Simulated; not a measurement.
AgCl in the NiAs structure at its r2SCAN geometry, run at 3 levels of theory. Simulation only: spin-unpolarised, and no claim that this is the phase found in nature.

The r2SCAN input:
```yaml
crystal:
  lattice:
    - [4.0048623722, 0.0, 0.0]
    - [-2.0024311861, 3.468312553, 0.0]
    - [0.0, 0.0, 6.201035422]
  atoms:
    - { symbol: Ag, position: [0.0, 0.0, 0.0] }
    - { symbol: Ag, position: [0.0, 0.0, 0.5] }
    - { symbol: Cl, position: [0.3333333333, 0.6666666667, 0.25] }
    - { symbol: Cl, position: [0.6666666667, 0.3333333333, 0.75] }
kpoints:
  mp_grid: { grid: [12, 12, 4] }
  band_path:
    path:
      - [0.0, 0.0, 0.0]
      - [0.5, 0.0, 0.0]
      - [0.3333333333, 0.3333333333, 0.0]
      - [0.0, 0.0, 0.5]
      - [0.5, 0.0, 0.5]
      - [0.3333333333, 0.3333333333, 0.5]
    npoints: 1
hamiltonian:
  xc: r2scan
scf:
  occupations: { method: fixed }
  n_extra_bands: 5
output:
  forces: true
  stress: true
  eigenvalues: true
```

Main results, then, where recorded, the levels near the gap in eV from the Fermi energy (columns number the bands from 0), one row a point of the path (Γ, M, K, A, L, H):
```
Crystal: 4 atoms, lattice volume = 86.133 Å³
Symmetry: 24 space group operations
Space group: P63/mmc (ITA 194)
```
```
Basis set: ecut = 500 eV, 2213 PW (Γ)
k-points: 57 of 576
SCF converged after 6 iterations
Free energy (F): -17377.466744 eV
Fermi energy:    7.517759 eV
--- Stress (GPa, compression-positive) ---
       -0.011397       0.000000       0.000000
        0.000000      -0.011397       0.000000
        0.000000       0.000000      -0.000855
  P = ⅓ Tr σ = -0.0079 GPa (-0.079 kbar)
```
```tsv
band_23	band_24	band_25	band_26	band_27	band_28
-1.089	0.000	0.000	1.481	4.630	7.835
-1.648	-0.230	-0.037	5.047	5.087	5.366
-1.068	-1.019	-1.019	4.575	5.598	7.797
-0.685	-0.685	-0.685	3.473	3.473	8.745
-0.910	-0.835	-0.835	4.044	4.044	8.456
-1.719	-0.089	-0.089	5.124	5.124	6.637
```

With r2SCAN the gap is 1.48 eV and direct, at Γ.

DDH-PBE0. Against the first input these blocks differ (the band path and keys that only write files left aside):
```yaml
crystal:
  host: atoms
kpoints:
  mp_grid: { grid: [6, 6, 4] }
hamiltonian:
  xc:
    exchange: pbe
    correlation: pbe
    exx: { coeff: inverse_dielectric }
```

```
ε∞ on k-mesh 6×6×4 of a primitive cell: xx 5.0076, yy 5.0076, zz 5.0564; 3/Tr ε∞, of that cell with its empty space = 0.1990514292973193
Basis set: ecut = 420 eV, 1701 PW (Γ)
k-points: 21 of 144
hybrid outer 1: dexx = +1.604e-2 eV, tail = 2.09e-5 eV
hybrid outer 2: dexx = +3.352e-7 eV, tail = 3.58e-8 eV, Δε = 1.63e-3 eV
hybrid SCF converged: 2 outer / 9 inner (+3 warm-up)
Free energy (F): -17347.736588 eV
Fermi energy:    6.717222 eV
--- Stress (GPa, compression-positive) ---
        1.104837       0.000000       0.000000
        0.000000       1.104837       0.000000
        0.000000       0.000000       1.570271
  P = ⅓ Tr σ = 1.2600 GPa (12.600 kbar)
```
```tsv
band_23	band_24	band_25	band_26	band_27	band_28
-1.276	0.000	0.000	2.631	5.758	9.295
-1.936	-0.282	-0.025	6.416	6.453	6.517
-1.208	-1.165	-1.165	5.924	7.007	9.078
-0.715	-0.715	-0.715	4.674	4.674	10.104
-0.997	-0.938	-0.938	5.323	5.323	9.751
-1.955	-0.106	-0.106	6.508	6.508	7.822
```

DDH-PBE0 gives a direct gap of 2.63 eV at Γ. With the atoms held, the mean pressure is +1.3 GPa (compression positive). (The program warns that its thresholds are loose for a hybrid's stress.)

PBE0. Against the first input these blocks differ (the band path and keys that only write files left aside):
```yaml
kpoints:
  mp_grid: { grid: [6, 6, 4] }
hamiltonian:
  xc: pbe0
```

```
Basis set: ecut = 420 eV, 1701 PW (Γ)
k-points: 21 of 144
hybrid outer 1: dexx = +3.055e-2 eV, tail = 5.32e-5 eV
hybrid outer 2: dexx = +1.294e-6 eV, tail = 4.87e-8 eV, Δε = 2.75e-3 eV
hybrid SCF converged: 2 outer / 10 inner (+3 warm-up)
Free energy (F): -17349.295046 eV
Fermi energy:    6.425397 eV
--- Stress (GPa, compression-positive) ---
        0.958917       0.000000       0.000000
        0.000000       0.958917       0.000000
        0.000000       0.000000       1.603402
  P = ⅓ Tr σ = 1.1737 GPa (11.737 kbar)
```
```tsv
band_23	band_24	band_25	band_26	band_27	band_28
-1.335	0.000	0.000	3.090	6.194	9.848
-2.017	-0.294	-0.022	6.914	6.958	6.963
-1.240	-1.200	-1.200	6.427	7.528	9.539
-0.723	-0.723	-0.723	5.135	5.135	10.582
-1.017	-0.960	-0.960	5.801	5.801	10.246
-2.019	-0.111	-0.111	7.023	7.023	8.284
```

PBE0 gives a direct gap of 3.09 eV at Γ. With the atoms held, the mean pressure is +1.2 GPa (compression positive). The stress of a hybrid is loosely converged here.

Small level splittings and stresses of the hybrids carry the error of their coarser meshes.

Totals of different functionals can't be compared.

Spin-orbit coupling is left out.

The meshes of the hybrids are coarse, so their gaps aren't converged to the digits shown.

Cost: 7 timed runs behind this (inputs of 4 atoms) took 11 s to 4.4 min of wall time each (median 45 s), on 2 threads (processor not recorded). Among them: PBE band structure, 11 s; r2SCAN single point, 15 s; r2SCAN relaxation, 30 s; PBE relaxation, 45 s; PBE0 single point, 3.6 min. Each time covers all that its run computed. The program was a development build.
